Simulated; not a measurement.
All numbers below come from DFT PBE, scalar-relativistic, plane waves, PAW. All cells share a 420 eV cutoff and Γ-centred k meshes spaced about 0.3 Å⁻¹ or finer (0.25 for metals, 2π included). No spin polarisation.

Relaxed structures of Mg6ZrN, with energies over the first row. Coordination counts Mg or Zr atoms around N (for each partner element, those within 1.25 times its shortest distance or 1.15 times the sum of covalent radii, where it is the nearest in units of that sum or under 1.3; a plus sign parts groups by distance over the sum of covalent radii).

```
#    form                                   sites  V (Å³/atom)  coordination  ΔE (meV/atom)
1  P4/nmm  Mg 2c, 2c, 2c, 2c, 2c, 2c; Zr 2c; N 2c         20.3         N 5+1              0
2  I4/mmm              Mg 4e, 4e, 4e; Zr 2a; N 2b         20.1         N 4+2             58
```

A further structure, relaxed alike:

```cif
data_structure
_symmetry_space_group_name_H-M 'P3m1'
_symmetry_Int_Tables_number 156
_cell_length_a 3.2213
_cell_length_b 3.2213
_cell_length_c 18.0084
_cell_angle_alpha 90.000
_cell_angle_beta 90.000
_cell_angle_gamma 120.000
_cell_volume 161.83
loop_
_atom_site_label
_atom_site_type_symbol
_atom_site_symmetry_multiplicity
_atom_site_Wyckoff_symbol
_atom_site_fract_x
_atom_site_fract_y
_atom_site_fract_z
_atom_site_occupancy
Mg1 Mg 1 b 0.33333 0.66667 0.13876 1
Mg2 Mg 1 a 0.00000 0.00000 0.28612 1
Mg3 Mg 1 c 0.66667 0.33333 0.85675 1
Mg4 Mg 1 b 0.33333 0.66667 0.42813 1
Mg5 Mg 1 a 0.00000 0.00000 0.56917 1
Mg6 Mg 1 b 0.33333 0.66667 0.71146 1
Zr1 Zr 1 a 0.00000 0.00000 0.00234 1
N1 N 1 c 0.66667 0.33333 0.07227 1
```

**Question.** Place it among the others.

**Answer.** It is the highest, 108 meV/atom above row 1, with space group P3m1 (No. 156) and 20.2 Å³/atom. Counting Mg or Zr atoms around N, this cell has N 3+3 and row 1 has N 5+1. Mg on its first site has 3 N at 2.21 Å, 3 Zr at 3.08 Å and 9 Mg at 3.22–3.24 Å; Mg on its second site is surrounded by 12 Mg at 3.16–3.24 Å; Zr is surrounded by 3 N at 2.25 Å, 6 Mg at 3.08–3.21 Å and 6 Zr at 3.22 Å; N has 3 Mg at 2.21 Å and 3 Zr at 2.25 Å; 4 more sites not described.

A magnetic state wasn't ruled out in cells without spin, among them P3m1. Trial moments fell under 0.15 μB along the way in P4/nmm and I4/mmm; another start might hold them. With atoms moved at random, row 1 came back. Row 2 and the further cell had no clear such test and can be saddle points.

Wall times, where recorded: PBE single point (3 runs, 8 to 16 atoms), 12 to 61 s each on one thread; PBE cell relaxation (3 runs, 8 to 16 atoms), 2.3 to 5 min each on one thread; PBE phonon run, 30 min on 3 threads. They ran on Intel Xeon Platinum 8375C (Ice Lake). Launch command of the longest: `dft run input.yaml --threads 3 --pin off --max-ram 7680MiB --backend cpu --events-out ev --progress --plain --runs-dir out`. Each time covers all that its run computed. The hosts were shared, and the program was a development build.
